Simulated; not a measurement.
# Stability checks on a candidate for Cd3HgSe4

The cell was found from a structure generator's guess, not taken from experiment.

The calculation used DFT PBE, scalar-relativistic, plane waves, PAW. Settings of the last relaxation (8-atom cell): 420 eV, 6×6×6 k points, Gaussian smearing of 0.01 eV, no spin polarisation.

```
Cd Hg Se
1.0
     6.21197    0.00000    0.00000
     0.00000    6.21197    0.00000
     0.00000    0.00000    6.21197
Cd Hg Se
3 1 4
Direct
  0.50000 0.00000 0.00000
  0.00000 0.00000 0.50000
  0.00000 0.50000 0.00000
  0.50000 0.50000 0.50000
  0.75181 0.24819 0.75181
  0.75181 0.75181 0.24819
  0.24819 0.24819 0.24819
  0.24819 0.75181 0.75181
```

Formation energies are uncorrected and refer to the elements' standard structures at the same level. The references include crystalline Hg.

**Question.** These tests were run: energy against the elements; random kick, then relaxation without symmetry; phonons at Γ; elastic tensor. What do they show?

**Answer.**

```
                                         test                       result
                  energy against the elements               −0.526 eV/atom
random kick, then relaxation without symmetry                      returns
                                 phonons at Γ  lowest optical mode 29 cm⁻¹
                               elastic tensor      least eigenvalue 17 GPa
```

It fails none of these tests. Other phases of the system weren't compared here, so this isn't yet thermodynamic stability. Phonons away from Γ weren't computed.

These runs have no spin–orbit coupling, which can matter for Hg. The reference form of Se is held partly by dispersion forces, which this level lacks. The kick test ran on a coarse mesh. The run for the phonons used a 6×6×6 k mesh. The run for the elastic tensor used a 6×6×6 k mesh.

Wall-clock times, where recorded: PBE single point (8 atoms), 2.5 s; PBE cell relaxation (8 atoms), 12 s; PBE phonon run, 4 min; PBE elastic-constant run (8 atoms), 4.3 min. They ran on 4 threads of Intel Xeon 6975P-C (Granite Rapids). Launch command: `dft run input.yaml --threads 4 --pin off --max-ram 8192MiB --backend cpu --events-out ev --progress --plain --runs-dir out`. The times give a sense of scale, and aren't a controlled comparison. The hosts were shared with other jobs. The program was a development build.
